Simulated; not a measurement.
The cell is zincblende YP; cell and atoms were relaxed with r2SCAN. Y is surrounded by 4 P at 2.72 Å; P is surrounded by 4 Y at 2.72 Å.

Space group F-43m (No. 216). a = 6.290 Å, b = 6.290 Å, c = 6.290 Å, α = 90.00°, β = 90.00°, γ = 90.00°
```tsv
atom	site	symmetry	x	y	z
Y	4a	-43m	0.0000	0.0000	0.0000
P	4d	-43m	0.2500	0.2500	0.7500
```

5 runs of a PAW code on this cell differ in the functional (and in the settings that go with it). Levels are in eV from each run's valence top; v1 is the last filled band, c1 the first empty one.

Run A, mean stress -0.3 GPa (compression positive):

| point | v2 | v1 | c1 | c2 |
| --- | --- | --- | --- | --- |
| Γ | -0.85 | -0.85 | 4.42 | 5.23 |
| X | 0.00 | 0.00 | 3.06 | 5.16 |
| U | -0.69 | -0.13 | 3.29 | 5.25 |
| L | -0.50 | -0.50 | 5.26 | 5.61 |

Run B, mean stress -3.1 GPa (compression positive):

| point | v2 | v1 | c1 | c2 |
| --- | --- | --- | --- | --- |
| Γ | -0.83 | -0.83 | 2.77 | 3.27 |
| X | 0.00 | 0.00 | 1.50 | 3.34 |
| U | -0.65 | -0.14 | 1.69 | 3.46 |
| L | -0.53 | -0.53 | 3.44 | 3.67 |

Run C, mean stress 0.0 GPa (compression positive):

| point | v2 | v1 | c1 | c2 |
| --- | --- | --- | --- | --- |
| Γ | -0.81 | -0.81 | 2.98 | 3.40 |
| X | 0.00 | 0.00 | 1.64 | 3.49 |
| U | -0.62 | -0.14 | 1.81 | 3.58 |
| L | -0.51 | -0.51 | 3.57 | 3.80 |

Run D, mean stress +5.6 GPa (compression positive):

| point | v2 | v1 | c1 | c2 |
| --- | --- | --- | --- | --- |
| Γ | -0.80 | -0.80 | 9.42 | 11.13 |
| X | 0.00 | 0.00 | 7.88 | 10.56 |
| U | -0.83 | -0.08 | 8.29 | 10.71 |
| L | -0.37 | -0.37 | 10.76 | 11.41 |

Run E, mean stress 0.0 GPa (compression positive):

| point | v2 | v1 | c1 | c2 |
| --- | --- | --- | --- | --- |
| Γ | -0.82 | -0.82 | 3.51 | 3.83 |
| X | 0.00 | 0.00 | 1.94 | 3.96 |
| U | -0.61 | -0.13 | 2.12 | 4.00 |
| L | -0.49 | -0.49 | 3.99 | 4.25 |

Question: Match the runs to LDA, PBE, r2SCAN, PBE0, Hartree-Fock.

Answer: A is PBE0, B is LDA, C is PBE, D is Hartree-Fock, E is r2SCAN. In order of the gap: LDA 1.50, PBE 1.64, r2SCAN 1.94, PBE0 3.06, Hartree-Fock 7.88 eV.

The calculation is spin-unpolarised, and the structure need not be a phase that has been made.

The runs are scalar-relativistic, without spin-orbit coupling.

The program warns that its thresholds are loose for a hybrid's stress.

The meshes of the hybrids are coarse, so their gaps aren't converged to the digits shown.

Timing: 7 timed runs behind this (inputs of 2 atoms) took 2.1 to 80 s of wall time each (median 5.8 s), on 2 threads of Arm Neoverse V1. Of these: LDA single point, 2.1 s; PBE band structure, 3.1 s; PBE relaxation, 5.1 s; r2SCAN relaxation, 5.8 s; r2SCAN single point, 6.2 s; PBE0 single point, 71 s. Launch command: `dft run input.yaml --threads 2 --pin off --max-ram 2211MiB --backend cpu --events-out ev --progress --plain --runs-dir out`. This isn't a like-for-like benchmark. The hosts were shared, so the times are rough. The program was a development build.
